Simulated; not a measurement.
# Gd on an Ag site + Ag on a Gd site in GdAg, calculated

All numbers are calculated (PBEsol, collinear spin, no spin-orbit coupling; PAW set soft_2, 420 eV, k-mesh 4×4×4), not measured.

The relaxed host crystal (no gap at this level of theory):

```
Gd Ag
1.0
     3.60859    0.00000    0.00000
     0.00000    3.60859    0.00000
     0.00000    0.00000    3.60859
Gd Ag
1 1
Direct
  0.00000 0.00000 0.00000
  0.50000 0.50000 0.50000
```

Supercell of 16 atoms, rows of the matrix [[0,2,0],[-2,1,0],[0,1,2]] times the cell vectors; Gd on an Ag site at (0.500, 0.500, 0.500); Ag on a Gd site at (1.000, 0.000, 0.000) in fractions of the cell above. Atoms are relaxed at the host's cell, from a start shaken by 0.03 Å near the defect.

```
charge  moment of the cell (μB)  gap of the cell on the mesh (eV)
     0                    58.50                              0.00
```

At charge 0 the unpaired electrons sit on atoms with moments (μB): 8 Gd of 6.98 to 7.22.

No formation energy is given, since most atoms moved, so the host may distort by itself.

Relaxed cell at charge 0:

```
GdAg Gd_Ag+Ag_Gd charge 0
1.0
     0.0000    7.2172    0.0000
    -7.2172    3.6086    0.0000
     0.0000    3.6086    7.2172
Ag Gd
8 8
Direct
  0.5141 0.9835 0.9833
  0.2402 0.2491 0.7020
  0.9473 0.2811 0.2808
  0.7834 0.2296 0.7756
  0.2402 0.7020 0.2490
  0.7834 0.7757 0.2295
  0.4726 0.7487 0.7485
  0.0023 0.7952 0.7951
  0.2555 0.9830 0.4582
  0.0655 0.0141 0.0141
  0.7360 0.9926 0.5476
  0.2556 0.4584 0.9828
  0.7359 0.5478 0.9925
  0.4743 0.5095 0.5094
  0.9711 0.5086 0.5085
  0.5283 0.2191 0.2190
```

Caveats: Gd without a U keeps its half-filled shell, but its 4f levels lie too near the Fermi level; open f or d shells may hold a state above the lowest; most atoms moved far, the host may distort by itself; small supercell, so energies and levels can be off by tenths of an eV; one random start near the defect, so other minima are possible.

Wall time of the runs, where recorded: PBEsol cell relaxation (2 atoms), 6.8 s; PBEsol single point (16 atoms), 48 s; PBEsol relaxation (16 atoms), 28 min. They ran on 8 threads of Arm Neoverse V1. Launch command: `dft run input.yaml --threads 8 --pin off --max-ram 14336MiB --backend cpu --events-out ev --progress --plain --runs-dir out`. Each time covers all that its run computed. The machines were shared with other jobs. The program was a development build.
